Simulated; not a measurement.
# Ag started in the widest void in zincblende ZnS, 65 atoms, charge +1

All numbers come from an electronic-structure code (PAW, plane waves, no spin–orbit coupling) at the single k point (¼, ¼, ¼) without its symmetry partners. The atoms were relaxed with PBEsol in a fixed cell; other functionals are single points on those atoms unless said otherwise. The valence top and gap of the host come from its small cell on a dense mesh, with the band extrema sought between the mesh points, lined up by the mean potential, PBEsol gap 2.09 eV, HSE06 gap 3.46 eV. The charge correction uses an assumed dielectric constant of 8.3.

Cell: a = 10.713 Å, b = 10.713 Å, c = 10.713 Å, α = 90.00°, β = 90.00°, γ = 90.00°.

Nearest atoms after relaxation, from the placed atom (for vacancies from the middle of the vacant sites): S at 2.46 Å, S at 2.46 Å, S at 2.47 Å, S at 2.47 Å, Zn at 2.76 Å, Zn at 2.77 Å, Zn at 2.77 Å, Zn at 2.78 Å.

Chemical potentials μ are those of reference phases of the elements at zero temperature by the same functional (the usual solids, diamond for C, grey Sn, and the molecules H2, N2, O2, F2, Cl2, Br2 and S8).

| functional | E(defect) − E(host) − Σ nμ + q·E_VBM (eV) | monopole (eV) | alignment (eV) | formation energy at E_F = VBM (eV) | moment (μB) | wall time, shared host |
| --- | --- | --- | --- | --- | --- | --- |
| PBEsol | 0.72 | 0.23 | 0.14 | 1.09 | 0 (no spin) | 10 s on NVIDIA H100 (relaxation) |

(1) Estimate the formation energy and moment that HSE06 gives on these atoms.

(2) How does the monopole term follow by hand for this cubic cell?

HSE06 one-electron levels near the gap (the ten most localised at most), from the host's valence top, not corrected for the charge's images:

```
level (eV)  spin  filling  atoms sharing it  element of the atom with most weight
      0.02  both     2.00              47.2                                spread
      0.02  both     2.00              47.2                                spread
```

All elements are taken at their own reference at once; growth conditions shift these energies, within the limits that competing phases set.

One k point and a cell of this size can leave errors of several tenths of an eV in such numbers.

## Answers

(1) 0.77 eV at E_F = VBM (0.39 eV before the monopole term 0.23 eV and the alignment 0.15 eV), moment 0 (no spin).

(2) q²·α·e²/(4πε₀)/(2εL) with the Madelung constant α = 2.837 and e²/4πε₀ = 14.40 eV·Å: 1 × 2.837 × 14.40 / (2 × 8.3 × 10.713) = 0.23 eV.
